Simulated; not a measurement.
AlGaN2 (ordering on rocksalt): the band gap by level of theory

All numbers come from a plane-wave code. No magnetic order and no zero-point or thermal motion; the cell was built from a prototype and may be hypothetical.

Structure: AlGaN2 as one 4-atom ordering (R-3m) on the rocksalt lattice, at its r2SCAN minimum. It is trigonal, R-3m (No. 166); conventional cell a = 2.921 Å, c = 14.312 Å, 8.81 Å³ an atom. Al is surrounded by 6 N at 2.04 Å; Ga is surrounded by 6 N at 2.09 Å; N is surrounded by 3 Al at 2.04 Å and 3 Ga at 2.09 Å.

```cif
data_structure
_symmetry_space_group_name_H-M 'P 1'
_symmetry_Int_Tables_number 1
_cell_length_a 5.0599
_cell_length_b 5.0599
_cell_length_c 5.0599
_cell_angle_alpha 33.548
_cell_angle_beta 33.548
_cell_angle_gamma 33.548
_cell_volume 35.24
loop_
_atom_site_label
_atom_site_type_symbol
_atom_site_fract_x
_atom_site_fract_y
_atom_site_fract_z
_atom_site_occupancy
Al1 Al 0.00000 0.00000 0.00000 1
Ga1 Ga 0.50000 0.50000 0.50000 1
N1 N 0.25340 0.25340 0.25340 1
N2 N 0.74660 0.74660 0.74660 1
```

Relaxed lattice by functional, symmetry kept:

| functional | k mesh | a (Å) | c (Å) | volume (Å³/atom) |
| --- | --- | --- | --- | --- |
| PBE | 10×10×10 | 2.949 | 14.457 | 9.08 |
| r2SCAN | 10×10×10 | 2.921 | 14.312 | 8.81 |

Band edges at fixed r2SCAN geometry:
```
                                    level    k mesh  gap (eV)      kind                      edges  least direct gap (eV)
                                      PBE  10×10×10      2.42  indirect  (0.300, 0.400, 0.400) → F                   2.91
                                  PBE+SOC  10×10×10      2.42  indirect  (0.294, 0.383, 0.383) → F                   2.91
                                   r2SCAN  10×10×10      3.06  indirect  (0.294, 0.383, 0.383) → F                   3.58
                                    HSE06     8×8×8      3.78  indirect  (0.294, 0.383, 0.383) → F                   4.33
                                     PBE0     8×8×8      4.50  indirect  (0.294, 0.383, 0.383) → F                   5.05
G0W0@PBE (105 empty bands, 120 eV, 6×6×6)     6×6×6      3.63         –               T → F (mesh)                      –
```
PBE: smearing of 0.02 eV; the others have fixed occupations.
Wave cutoffs: 420 eV, 500 eV (r2SCAN).
Points off the special ones are mesh points or PBE's searched band edges, reused at the other levels.
The G0W0 gap is PBE's gap over the path plus the quasiparticle shift read on the mesh. The G0W0 figures hold for the stated bands, cutoff and mesh and aren't extrapolated.

The HSE06 gap is indirect, 3.78 eV (k = (0.294, 0.383, 0.383) to F), below the direct gap of 4.33 eV at F. Spin-orbit coupling changes the PBE gap by 0.00 eV, to 2.42 eV.

r2SCAN covers 47 % of the step from PBE to HSE06, while HSE06 needs about 50 times r2SCAN's cost (on a coarser mesh). For gaps to 0.1 eV, spin-orbit coupling (up to 0.01 eV here) can be left out. Among these functionals the gap stays indirect.

Only the levels marked +SOC include spin-orbit coupling.

Coordinates of k points refer to the reciprocal vectors of the primitive cell of the runs.

With a shallow d shell on the cation, G0W0 converges slowly in bands and cutoff, so these values are in doubt.

Time and hardware: 8 timed runs behind this (inputs of 4 atoms) took 1.3 s to 1.8 min of wall time each (median 8.8 s), on 2 threads of AMD EPYC 9R45 (Zen 5). Among them: PBE band structure, 1.3 s; r2SCAN single point, 2.4 s; PBE relaxation, 7.8 s; r2SCAN relaxation, 9.9 s; PBE0 single point, 98 s; HSE06 single point, 1.8 min. Launch command: `dft run input.yaml --threads 2 --pin off --max-ram 2211MiB --backend cpu --events-out ev --progress --plain --runs-dir out`. Each time covers all that its run computed. The hosts were shared with other jobs. The program was a development build.
